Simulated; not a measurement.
Put BeS in Pmmm (No. 47): Be on 2t and 1c; S on 2s and 1e. Recipe of this trial structure of BeS: 4-connected net, two elements alternating.

Method: DFT PBE, scalar-relativistic, plane waves, PAW. Cutoff 420 eV, Γ-centred mesh, Gaussian smearing, no spin polarisation.

Formation energies are uncorrected and refer to the elements' standard structures at the same level.

Task: Give the relaxed lattice parameters and positions.

Result:

Space group Pmmm (No. 47). a = 3.281 Å, b = 3.497 Å, c = 8.045 Å, α = 90.00°, β = 90.00°, γ = 90.00°
| atom | site | symmetry | x | y | z |
| --- | --- | --- | --- | --- | --- |
| Be | 2t | mm2 | 0.5000 | 0.5000 | 0.1646 |
| Be | 1c | mmm | 0.0000 | 0.0000 | 0.5000 |
| S | 2s | mm2 | 0.5000 | 0.0000 | 0.3154 |
| S | 1e | mmm | 0.0000 | 0.5000 | 0.0000 |

Around Be on a site of symmetry mm2 lie 4 S at 2.11–2.13 Å; Be on a site of symmetry mmm has 4 S at 2.21 Å; S on a site of symmetry mm2 is surrounded by 4 Be at 2.13–2.21 Å; around S on a site of symmetry mmm lie 4 Be at 2.11 Å. Another local minimum with the same sites may exist.

Task: And its energy and gap?

Result: The formation energy is −0.664 eV/atom. The gap on the 12×10×6 mesh of the 6-atom cell is 0.40 eV. A negative formation energy is needed for stability but isn't enough: competing phases decide.

The last run used Gaussian smearing of 0.02 eV. Kohn–Sham gaps at this level usually fall short of measured ones. The reference form of S is held partly by dispersion forces, which this level lacks. A later test with randomly moved atoms led to a structure 106 meV/atom lower, so this end is a saddle point or a shallow minimum.

Wall time of the runs with 6 atoms in the input, where recorded: PBE single point, 2.9 s; PBE cell relaxation (2 runs), 23 to 48 s each. They ran on one thread of Arm Neoverse V2. Launch command: `dft run input.yaml --threads 1 --pin off --max-ram 2560MiB --backend cpu --events-out ev --progress --plain --runs-dir out`. Each time covers all that its run computed. The hosts were shared, so the times are rough. The program was a development build.
